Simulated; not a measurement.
## EuP, relaxed from a PbO-type start to space group P4/mmm (read at 0.02 Å)

The computed numbers are results of PBE+U (U_eff = 6 eV on Eu 4f), scalar-relativistic (collinear spin) in a plane-wave PAW code at 420 eV, 6×6×8 k-mesh, Gaussian smearing of 0.05 eV. The datasets are the program's generated set soft_2.

```cif
data_structure
_symmetry_space_group_name_H-M 'P 1'
_symmetry_Int_Tables_number 1
_cell_length_a 5.4652
_cell_length_b 5.4652
_cell_length_c 3.2043
_cell_angle_alpha 90.000
_cell_angle_beta 90.000
_cell_angle_gamma 90.000
_cell_volume 95.71
loop_
_atom_site_label
_atom_site_type_symbol
_atom_site_fract_x
_atom_site_fract_y
_atom_site_fract_z
_atom_site_occupancy
Eu1 Eu 0.50000 0.00000 0.50005 1
Eu2 Eu 0.00000 0.50000 0.49995 1
P1 P 0.00000 0.00000 0.00000 1
P2 P 0.50000 0.50000 0.00000 1
```

The start was a prototype's sites filled with these elements, not a measured cell.

The geometry is fixed. Moments are started on Eu in several ways. Signs follow the order of those atoms. q is the propagation vector of an order in a doubled cell, in units of this cell's reciprocal vectors; doubled cells take an equivalent mesh or are counted from a ferromagnetic run in the same cell, unless said otherwise. Energies count from the first row, the state in which the cell was relaxed.

The starts:
- ferromagnetic
- no spin polarisation
- antiferromagnetic in the cell, signs +-
- antiparallel, q = (0, 0, 1/2), signs ++--

Task: Which start ends lowest?

Result: Lowest, alike within 0.5 meV/atom: ferromagnetic; antiparallel, q = (0, 0, 1/2), signs ++--.

```csv
start,largest typed moment (μB),ΔE (meV/atom),gap on the mesh (eV),P (GPa),final spin moments (μB)
ferromagnetic,7.58*,0.0,metal,0.0,Eu 6.89; P -0.12
no spin polarisation,0.00,4520.3,metal,-5.7,none
"antiferromagnetic in the cell, signs +-",6.00*,2.8,metal,0.0,"Eu 6.88, -6.88"
"antiparallel, q = (0, 0, 1/2), signs ++--",6.00*,-0.5,metal,-0.1,"Eu 6.90, -6.90"
```

A star marks runs that didn't start from the typed moments alone: they went on from the state of an earlier run.

The next distinct energy lies only 3.3 meV/atom above the lowest at one geometry; relaxing each state, or a finer mesh, could change the order.

The row without spin polarisation prices the pairing of the open shell's electrons, in one of several fillings that the shell can take under U, not a magnetic ordering energy.

Only orders that fit these small cells were tried, so the real crystal's order may be another.

No spin–orbit coupling, a notable omission for heavy elements. Site moments are of spin, integrated over atomic spheres.

Cost: 5 of the runs behind this (inputs of 4 to 8 atoms) took 16 to 58 s of wall time each (median 47 s), on 2 threads of Arm Neoverse V2. For example: PBE+U single point (3 runs, 4 to 8 atoms), 16 to 47 s each; PBE+U fixed-volume relaxation (4 atoms), 55 s. Launch command: `dft run input.yaml --threads 2 --pin off --max-ram 2662MiB --backend cpu --events-out ev --progress --plain --runs-dir out`. This isn't a like-for-like benchmark. The hosts were shared with other jobs. The program was a development build.
